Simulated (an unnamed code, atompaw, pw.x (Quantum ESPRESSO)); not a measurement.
Equation-of-state test of one PAW (atompaw) potential (boron (B))

```json
{"Element": "B", "Generator": "atompaw 4.2.0.5", "Type": "PAW", "Functional": "PBE", "Relativity": "scalar-relativistic", "Frozen core": "[He]", "Valence charge": "3", "Reference configuration": "2s2 2p1", "Partial waves": "2s (bound): rc 3.00 bohr; 2s channel at -0.1 Ry: rc 3.00 bohr; 2p (bound): rc 3.00 bohr; 2p channel at 0.1 Ry: rc 3.00 bohr; 3d channel at 0.05 Ry: rc 3.00 bohr; 3d channel at 2.8 Ry: rc 3.00 bohr", "Local potential": "ultrasoft scheme with l = 3 at 0 Ry, radius 1.95 bohr", "Core correction": "smooth core density matched at 2.25 bohr", "Augmentation charge": "sinc compensation charge, radius 2.65 bohr; PAW radius 3.00 bohr; waves and projectors: custom polynom2 7 10 vanderbiltortho"}
```

Crystal test: diamond B in pw.x 7.5, no spin, 11³ k-points, Fermi–Dirac smearing 0.01 Ry, cutoffs 40/400 Ry. The reference is all-electron LAPW (unnamed code) with the same functional, mesh and smearing; V0 and B0 come from Birch–Murnaghan fits to the pressures at five volumes. Errors are pseudo minus all-electron; Δ is the rms difference of the E(V) curves that follow from these fits, minima aligned, over ±6 % about the mean V0. Mesh and smearing are coarse, so the numbers serve the comparison and aren't converged zero-temperature values; the lattice is a test structure that the element need not adopt.

| V (Å³/atom) | P all-electron (GPa) | P pseudo (GPa) |
| --- | --- | --- |
| 7.899 | 10.02 | 101.88 |
| 8.107 | 4.78 | 96.66 |
| 8.315 | 0.11 | 91.90 |
| 8.523 | -4.05 | 87.50 |
| 8.731 | -7.77 | 83.39 |

All-electron: a0 = 4.053 Å (V0 = 8.32 Å³/atom), B0 = 175.9 GPa.

Pseudopotential: mean pressure error (GPa): +91.65. The pressure does not cross zero within the volumes sampled, so no fit is given. The largest radius (3.00 bohr) exceeds half the bond length (1.66 bohr), so the spheres overlap, which is one possible source of error among others. This is a poor potential for the solid.

At the middle volume, how do free energy and pressure move when the wave cutoff is lowered (ecutrho held at 400 Ry)?

```tsv
cutoff (Ry)	shift of F (meV/atom)	shift of P (GPa)
18	+35.2	-0.78
24	+17.3	-0.69
32	+3.1	-0.00
```

The run at the middle volume (56 k-points, 10 iterations) took about 8.6 s on one core of a shared host (Intel(R) Xeon(R) 6975P-C, 192 threads, 1512 GiB, load 41).
